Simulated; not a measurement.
All numbers below come from an electronic-structure code, DFT PBE, scalar-relativistic, plane waves, PAW. All cells share a 420 eV cutoff and Γ-centred k meshes spaced at most about 0.3 Å⁻¹ (about 0.25 or finer for metals, 2π included). No spin polarisation.

All energies are static (0 K, no zero-point motion).

Two forms of ScAs4 were relaxed alike.

A.

```yaml
crystal:
  lattice:
    - [5.53366, 0.00000, 0.00000]
    - [-2.76683, 4.79229, 0.00000]
    - [0.00000, 0.00000, 5.20400]
  atoms:
    - { symbol: Sc, position: [0.00000, 0.00000, 0.50000] }
    - { symbol: As, position: [0.50000, 0.00000, 0.50000] }
    - { symbol: As, position: [0.00000, 0.50000, 0.50000] }
    - { symbol: As, position: [0.50000, 0.50000, 0.50000] }
    - { symbol: As, position: [0.00000, 0.00000, 0.00000] }
```

B.

```yaml
crystal:
  lattice:
    - [-3.70544, 3.70544, 1.82437]
    - [3.70544, -3.70544, 1.82437]
    - [3.70544, 3.70544, -1.82437]
  atoms:
    - { symbol: Sc, position: [0.00000, 0.00000, 0.00000] }
    - { symbol: As, position: [0.64463, 0.19801, 0.84264] }
    - { symbol: As, position: [0.35537, 0.80199, 0.15736] }
    - { symbol: As, position: [0.19801, 0.35537, 0.55338] }
    - { symbol: As, position: [0.80199, 0.64463, 0.44662] }
```

Task: Which is lower in energy, and by how much?

Result: B is lower, by 0.47 eV/atom. A has space group P6/mmm (No. 191), 27.6 Å³/atom and no gap on its mesh; B has space group I4/m (No. 87), 20.0 Å³/atom and no gap. Counting As atoms around Sc (those within 1.25 times the shortest such distance or 1.15 times the sum of covalent radii, 1.27 where that leaves under three), A has Sc 8 and B has Sc 12. B holds As–As chains (shortest 2.52 Å); in A the shortest As–As distance is 2.77 Å, near bonding range too. The denser one is the lower, and pressure would at first widen the difference. In A, around Sc lie 2 As at 2.60 Å and 6 As at 2.77 Å; As on a site of symmetry mmm is surrounded by 4 As at 2.77 Å and 2 Sc at 2.77 Å; As on a site of symmetry 6/mmm has 2 Sc at 2.60 Å. In B, Sc has 12 As at 3.01–3.08 Å and 2 Sc at 3.65 Å; As has 2 As at 2.52 Å and 3 Sc at 3.01–3.08 Å. Both come from invented guesses.

Cells relaxed within their symmetry can be saddle points.
